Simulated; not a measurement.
Theory: DFT PBE, scalar-relativistic, plane waves, PAW. Settings: cutoff 420 eV, Γ-centred meshes spaced at most about 0.3 Å⁻¹, and about 0.25 Å⁻¹ or finer for metals (2π included), Gaussian smearing. No spin polarisation in the final relaxations.

All energies are static (0 K, no zero-point motion).

Two relaxed structures of InGe3S2:

A. Space group P-3m1 (No. 164), trigonal, a = 3.683 Å, c = 10.865 Å. In is surrounded by 6 Ge at 3.03 Å; around Ge on a site of symmetry 3m lie 3 S at 2.68 Å and 3 In at 3.03 Å; Ge on a site of symmetry -3m is surrounded by 6 S at 2.68 Å; S is surrounded by 6 Ge at 2.68 Å.

B. Space group Cmmm (No. 65), orthorhombic, a = 7.498 Å, b = 9.975 Å, c = 3.719 Å. In has 2 Ge at 2.83 Å; around Ge on a site of symmetry m2m lie 4 S at 2.66 Å, 1 In at 2.83 Å and 2 Ge at 2.85 Å; around Ge on a site of symmetry mmm lie 4 Ge at 2.85 Å and 4 S at 3.12 Å; S has 4 Ge at 2.66 Å and 2 Ge at 3.12 Å.

Question: Which would you expect to be lower, and how large is the difference?

Answer: A is lower, by 119 meV/atom. A has space group P-3m1 (No. 164), 21.3 Å³/atom and no gap on its mesh; B has space group Cmmm (No. 65), 23.2 Å³/atom and no gap. The shortest distance is 2.68 Å (Ge–S) in A and 2.66 Å (Ge–S) in B. The denser one is the lower, and pressure would at first widen the difference. Both come from invented guesses.

In P-3m1, Cmmm an odd number of electrons in the primitive cell allows no gap without spin; a larger cell or a magnetic state could open one. Cells relaxed within their symmetry can be saddle points.

Run times: of two of the runs behind this (PBE cell relaxation; inputs of 6 atoms), the shorter needed 4.5 min of wall time and the longer 6.9 min, on one thread of Intel Xeon at 2.5 GHz (Skylake/Cascade Lake). Launch command: `dft run input.yaml --threads 1 --pin off --max-ram 2560MiB --backend cpu --events-out ev --progress --plain --runs-dir out`. The hosts were shared, and the program was a development build.
